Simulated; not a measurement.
# Eigenvalues along a path: MgAu (CsCl type)

```xyz
2
Lattice="3.3066 0.0000 0.0000 0.0000 3.3066 0.0000 0.0000 0.0000 3.3066" Properties=species:S:1:pos:R:3 pbc="T T T"
Mg    0.0000    0.0000    0.0000
Au    1.6533    1.6533    1.6533
```

The cell comes from a relaxation on PAW files under the same functional, begun from a prototype that needn't be the stable phase.

Level of theory: DFT with PBE, scalar-relativistic, in the program; a Γ-centred 12×12×12 k mesh, Fermi–Dirac smearing of 0.05 eV, no spin polarisation. LAPW: all electrons, basis error target 0.5 meV/atom.

Spin–orbit coupling is left out, which matters for the heavy atoms.

Path points, in fractions of the reciprocal vectors: Γ (0.000, 0.000, 0.000), X (0.000, 0.500, 0.000), M (0.500, 0.500, 0.000), R (0.500, 0.500, 0.500). The distance column jumps between branches of the path. Levels in eV from the Fermi level; bands 16 to 24, counted from the lowest band of the run. The gap is zero, the pressure -0.03 GPa.

```
# k(1/Å) point b16 b17 b18 b19 b20 b21 b22 b23 b24
0.000 Γ -8.78 -5.53 -5.53 -3.89 -3.89 -3.89 5.34 5.34 5.34
0.136 - -8.70 -5.51 -5.49 -3.93 -3.93 -3.89 4.61 5.45 5.45
0.271 - -8.47 -5.48 -5.38 -4.03 -4.03 -3.88 3.21 5.76 5.76
0.407 - -8.10 -5.43 -5.21 -4.16 -4.16 -3.86 1.74 6.25 6.25
0.543 - -7.63 -5.37 -4.98 -4.31 -4.31 -3.84 0.33 6.86 6.86
0.679 - -7.12 -5.31 -4.69 -4.43 -4.43 -3.83 -0.95 7.54 7.54
0.814 - -6.72 -5.28 -4.51 -4.51 -4.33 -3.82 -1.99 7.57 8.16
0.950 X -6.56 -5.26 -4.54 -4.54 -4.08 -3.81 -2.49 7.51 8.45
1.086 - -6.48 -5.23 -4.80 -4.54 -3.85 -3.78 -2.48 7.38 7.67
1.222 - -6.26 -5.16 -5.12 -4.52 -3.94 -3.29 -2.46 6.21 6.92
1.357 - -5.96 -5.48 -4.89 -4.50 -4.07 -2.76 -2.42 4.65 6.18
1.493 - -5.74 -5.69 -4.48 -4.47 -4.21 -2.35 -2.22 3.11 5.32
1.629 - -5.93 -5.52 -4.46 -4.33 -3.89 -2.19 -1.72 1.65 4.54
1.764 - -6.05 -5.42 -4.44 -4.41 -3.39 -1.78 -1.33 0.32 3.97
1.900 M -6.09 -5.39 -4.44 -4.44 -3.21 -1.18 -1.18 -0.60 3.75
2.092 - -6.02 -5.45 -4.42 -4.41 -3.50 -2.46 -0.78 0.53 4.21
2.284 - -6.00 -5.52 -4.36 -4.34 -4.04 -3.75 0.08 1.40 5.57
2.476 - -6.59 -5.31 -4.55 -4.44 -4.27 -4.23 1.14 2.01 7.30
2.668 - -7.43 -5.27 -4.97 -4.45 -4.15 -4.11 2.32 2.68 7.19
2.860 - -8.16 -5.39 -5.28 -4.18 -4.02 -4.00 3.55 3.60 6.19
3.052 - -8.62 -5.49 -5.47 -3.97 -3.93 -3.92 4.69 4.73 5.56
3.244 Γ -8.78 -5.53 -5.53 -3.89 -3.89 -3.89 5.34 5.34 5.34
3.479 - -8.54 -5.45 -5.45 -3.97 -3.96 -3.96 4.77 4.82 4.82
3.714 - -7.85 -5.24 -5.24 -4.18 -4.15 -4.15 3.93 3.93 3.94
3.949 - -6.80 -4.93 -4.93 -4.42 -4.42 -4.37 3.19 3.19 3.45
4.184 - -5.85 -4.96 -4.96 -4.29 -4.29 -3.99 2.69 2.69 3.32
4.419 - -5.64 -5.29 -5.29 -3.80 -3.80 -2.39 2.37 2.37 3.43
4.654 - -5.63 -5.54 -5.54 -3.36 -3.36 -0.15 2.16 2.16 3.57
4.889 R -5.63 -5.63 -5.63 -3.18 -3.18 2.07 2.07 2.07 2.40
5.081 - -5.64 -5.58 -5.55 -3.36 -3.25 0.44 1.60 2.41 3.71
5.273 - -5.66 -5.45 -5.32 -3.78 -3.52 -1.03 0.54 3.29 4.38
5.465 - -5.63 -5.24 -5.06 -4.26 -4.08 -1.91 -0.62 4.49 4.83
5.657 - -5.52 -5.29 -5.00 -4.68 -4.32 -2.28 -1.73 5.44 5.82
5.849 - -5.94 -5.28 -5.00 -4.77 -4.08 -2.72 -2.42 6.37 6.88
6.041 - -6.40 -5.20 -4.90 -4.60 -3.88 -3.56 -2.48 7.30 7.58
6.233 X -6.56 -5.26 -4.54 -4.54 -4.08 -3.81 -2.49 7.51 8.45
7.577 R -5.63 -5.63 -5.63 -3.18 -3.18 2.07 2.07 2.07 2.40
7.713 - -5.66 -5.59 -5.59 -3.30 -3.18 1.16 1.83 1.83 3.61
7.848 - -5.72 -5.46 -5.46 -3.65 -3.18 0.42 1.27 1.27 4.29
7.984 - -5.82 -5.27 -5.27 -4.14 -3.19 -0.05 0.61 0.61 4.09
8.120 - -5.92 -5.02 -5.02 -4.63 -3.20 -0.33 -0.05 -0.05 3.94
8.255 - -6.01 -5.04 -4.75 -4.75 -3.21 -0.62 -0.62 -0.49 3.84
8.391 - -6.07 -5.30 -4.53 -4.53 -3.21 -1.02 -1.02 -0.57 3.77
8.527 M -6.09 -5.39 -4.44 -4.44 -3.21 -1.18 -1.18 -0.60 3.75
```

Time and hardware: the run behind this (2 atoms in its input) took 29 s on one thread of Arm Neoverse V1, with a peak memory of 0.42 GiB. The command was `dft run input.yaml --threads 1 --pin off --max-ram 2048MiB --backend cpu --events-out ev --progress --plain --runs-dir out`. The host was shared with other jobs. The program was a development build.
